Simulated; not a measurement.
What does the program print for the nuclei with this input?

The cell is a COD entry, its atoms then relaxed with PBE in this cell.

```yaml
crystal:
  lattice:
    - [-2.7255, 2.7255, 5.455]
    - [2.7255, -2.7255, 5.455]
    - [2.7255, 2.7255, -5.455]
  atoms:
    - { symbol: Sr, position: [0.0, 0.0, 0.0] }
    - { symbol: Sr, position: [0.75, 0.25, 0.5] }
    - { symbol: H, position: [0.851141165, 0.7027624232, 0.1483787418] }
    - { symbol: H, position: [0.4527624232, 0.8043836814, 0.3516212582] }
    - { symbol: H, position: [0.5543836814, 0.7027624232, 0.8516212582] }
    - { symbol: H, position: [0.4527624232, 0.101141165, 0.6483787418] }
    - { symbol: H, position: [0.898858835, 0.5472375768, 0.3516212582] }
    - { symbol: H, position: [0.2972375768, 0.148858835, 0.8516212582] }
    - { symbol: H, position: [0.1956163186, 0.5472375768, 0.6483787418] }
    - { symbol: H, position: [0.2972375768, 0.4456163186, 0.1483787418] }
    - { symbol: "N", position: [0.2388399062, 0.2388399062, 0.0] }
    - { symbol: "N", position: [0.9888399062, 0.4888399062, 0.5] }
    - { symbol: "N", position: [0.5111600938, 0.0111600938, 0.5] }
    - { symbol: "N", position: [0.7611600938, 0.7611600938, 0.0] }
kpoints:
  mp_grid: { grid: [7, 7, 7] }
scf:
  occupations: { method: fermi_dirac, width: 0.02 }
hamiltonian:
  xc: pbesol
  pseudopotentials: { kind: paw }
output:
  forces: true
  stress: true
  populations: true
  efg:
    quadrupole_moments_barn: { Sr: 0.305, H: 0.00285783, "N": 0.02044 }
    contact_densities: true
```

```sh
dft run input.yaml --threads 1 --pin off --max-ram 2560MiB --backend cpu --events-out ev --progress --plain --runs-dir out
```

Of the output, the block on the nuclei alone is shown; the set-up, the SCF iterations, energies, forces and stress are cut. One atom of each set with nearly equal values is shown.

```
--- PAW observables at the nuclei: V_zz in 10²¹ V/m², potentials from the cell's mean, atoms counted from 1 ---
  atom   1  Sr V_zz =    -4.122757   η = 0.0000   by run symmetry: allowed   C_q = -30.4048 MHz
            electrostatic potential = -5505.201282 V   contact ρ = 400384.162020 e/Å³
  atom   3  H  V_zz =    +3.712000   η = 0.0858   by run symmetry: allowed   C_q = +0.2565 MHz
            electrostatic potential = -37.341449 V   contact ρ = 3.105255 e/Å³
  atom  11  N  V_zz =    -7.005768   η = 0.8163   by run symmetry: allowed   C_q = -3.4625 MHz
            electrostatic potential = -510.541235 V   contact ρ = 1403.411602 e/Å³
```

The run took 18 s of wall time (18 s of CPU time) and 0.51 GiB at its peak, on 1 thread of Arm Neoverse V2 (aarch64; 8 cores open to the job, memory cap 2.5 GiB, no GPU), a shared host with a load of 0.5 a core.

Without spin–orbit coupling (the program notes it for Sr) the gradients can shift by some per cent, and by up to a factor of two, as the program warns.
